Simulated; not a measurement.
Theory: DFT PBE, scalar-relativistic, plane waves, PAW. All cells share a 420 eV cutoff and Γ-centred k meshes spaced at most about 0.3 Å⁻¹ (about 0.25 or finer for metals, 2π included). No spin polarisation.

These are static total energies at zero pressure.

Two relaxed structures of Hf4N:

A. Space group Pm-3m (No. 221), cubic, a = 4.512 Å. Hf on a site of symmetry 4/mmm has 2 N at 2.26 Å and 12 Hf at 3.19 Å; Hf on a site of symmetry m-3m is surrounded by 12 Hf at 3.19 Å; N is surrounded by 6 Hf at 2.26 Å.

B. Space group P-3m1 (No. 164), trigonal, a = 3.215 Å, c = 10.290 Å. Hf on its first site is surrounded by 3 N at 2.27 Å and 12 Hf at 3.18–3.22 Å; Hf on its second site has 12 Hf at 3.14–3.22 Å; N is surrounded by 6 Hf at 2.27 Å.

Task: Which would you expect to be lower, and how large is the difference?

Result: B is lower, by 9 meV/atom. A has space group Pm-3m (No. 221), 18.4 Å³/atom and no gap on its mesh; B has space group P-3m1 (No. 164), 18.4 Å³/atom and no gap. Both come from invented guesses. The lowest form computed isn't among them: it has space group Cmce (No. 64), 18.7 Å³/atom and lies 53 meV/atom below the best shown. Checks on A: no imaginary mode at Γ (other wave vectors untested).

The k mesh leaves some 4 meV/atom of noise in the energy of each metallic cell. These runs have no spin–orbit coupling, which can matter for Hf. Cells relaxed within their symmetry can be saddle points. Some structure types and database cells were kept out of the candidates from the start, so a known form may be missing.
